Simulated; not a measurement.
# InGaTe3: competing structures

Theory: DFT PBE, scalar-relativistic, plane waves, PAW. Settings: cutoff 420 eV, Γ-centred meshes spaced at most about 0.3 Å⁻¹, and about 0.25 Å⁻¹ or finer for metals (2π included), Gaussian smearing. No spin polarisation.

The zero of energy is the elements' standard structures at the same level; no fitted shifts are applied.

These are static total energies at zero pressure. The comparison covers the computed candidates alone. Spin–orbit coupling, which can matter for Te, is left out. The reference form of Te is held partly by dispersion forces, which this level lacks.

Invented guesses were relaxed alike, and ends that match in structure were merged. ΔE counts from the first row. Coordination counts Te atoms around Ga and In (those within 1.25 times the shortest such distance or 1.15 times the sum of covalent radii; a plus sign parts nearer from farther groups; the shortest distance is added where it is long for a bond). The ends were matched against large subsets of the Crystallography Open Database and the Materials Project, so a missing match doesn't prove that a structure is unreported.

| # | reached from | type and space group | atoms | Å³/atom | coordination | ΔE (meV/atom) | gap on mesh (eV) | in databases |
| --- | --- | --- | --- | --- | --- | --- | --- | --- |
| 1 | random cell | R-3m (No. 166) | 5 | 38.0 | In 6, Ga 6 from 3.4 Å | 0 | 0.00 | no match |
| 2 | random cell | cubic perovskite, Pm-3m (No. 221) | 5 | 32.7 | In 12 from 3.9 Å, Ga 6 | 22 | 0.00 | no match |
| 3 | random cell | P6/mmm (No. 191) | 5 | 38.4 | In 12 from 4.2 Å, Ga 6 from 3.2 Å | 96 | 0.00 | no match |
| 4 | random cell | P6mm (No. 183) | 5 | 44.4 | In 6+1, Ga 1 | 192 | 0.00 | no match |
| 5 | random cell | cubic perovskite, Pm-3m (No. 221) | 5 | 37.7 | In 6, Ga 12 from 4.1 Å | 204 | 0.00 | no match |

The lowest: Space group R-3m (No. 166), trigonal, a = 6.705 Å, c = 14.625 Å. In has 6 Te at 3.11 Å; Ga is surrounded by 6 Te at 3.35 Å; Te is surrounded by 2 In at 3.11 Å, 4 Te at 3.35 Å and 2 Ga at 3.35 Å. Its energy over the elements is +0.12 eV/atom. The separate elements lie lower, so it is unstable against them. An observed structure of this formula, if there is one, may be missing.

Space group R-3m:H (No. 166). a = 6.705 Å, b = 6.705 Å, c = 14.625 Å, α = 90.00°, β = 90.00°, γ = 120.00°
```
atom  site  symmetry       x       y       z
  In    3b       -3m  0.3333  0.6667  0.1667
  Ga    3a       -3m  0.0000  0.0000  0.0000
  Te    9e      .2/m  0.1667  0.3333  0.3333
```

The second: Space group Pm-3m (No. 221), cubic, a = 5.470 Å. In has 12 Te at 3.87 Å; around Ga lie 6 Te at 2.74 Å; Te is surrounded by 2 Ga at 2.74 Å, 4 In at 3.87 Å and 8 Te at 3.87 Å. Counting Te atoms around Ga and In, the first has In 6, Ga 6 from 3.4 Å and the second has In 12 from 3.9 Å, Ga 6. Cells relaxed within their symmetry can be saddle points. Some candidate types were left out of the draw beforehand, so a known form may be missing.
